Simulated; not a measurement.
## Notes on ZrCl$_{4}$

```yaml
crystal:
  lattice:
    - [6.27477, 0.00000, 0.00000]
    - [0.00000, 7.31610, 0.00000]
    - [-2.00693, 0.00000, 5.81207]
  atoms:
    - { symbol: Zr, position: [0.50000, 0.33737, 0.25000] }
    - { symbol: Zr, position: [0.50000, 0.66263, 0.75000] }
    - { symbol: Cl, position: [0.27420, 0.60630, 0.00290] }
    - { symbol: Cl, position: [0.72580, 0.60630, 0.49710] }
    - { symbol: Cl, position: [0.72580, 0.39370, 0.99710] }
    - { symbol: Cl, position: [0.27420, 0.39370, 0.50290] }
    - { symbol: Cl, position: [0.24430, 0.13750, 0.02330] }
    - { symbol: Cl, position: [0.75570, 0.13750, 0.47670] }
    - { symbol: Cl, position: [0.75570, 0.86250, 0.97670] }
    - { symbol: Cl, position: [0.24430, 0.86250, 0.52330] }
```

Single point with r2SCAN, no spin polarisation. Cutoff 500 eV, PAW datasets, 5×4×5 Γ-centred k mesh, fermi-dirac filling (width 0.1 eV).

Q: Which element gives electrons and which takes them?

A: Bader charges in e: Zr +2.40, Cl -0.65 to -0.55. In the mean Zr gives up most and Cl takes most.

Q: Where is the largest force?

A: The largest is on Cl8 (and as large on other atoms): 0.92 eV/Å, components (0.45, -0.59, 0.55). It makes 179° with the line to a nearest neighbour, Zr1 at 2.28 Å, pointing away from it.

Q: Describe some of the short contacts.

A: Zr–Cl at 2.28 Å: least valence density 0.72 e/Å³ and ELF 0.38 there. These are pseudo-fields; inside the PAW spheres they differ from the all-electron ones.

Q: What is the band gap?

A: The gap is 4.17 eV, indirect (the least direct gap found is 4.19 eV). A semilocal functional usually gives too small a gap.

Origin: a known structure type with other elements, at an estimated volume, so it need not be a known compound.

Time and hardware: the run behind this (10 atoms in its input) took 2.4 min of wall time on one thread (processor not recorded). The program was a development build.
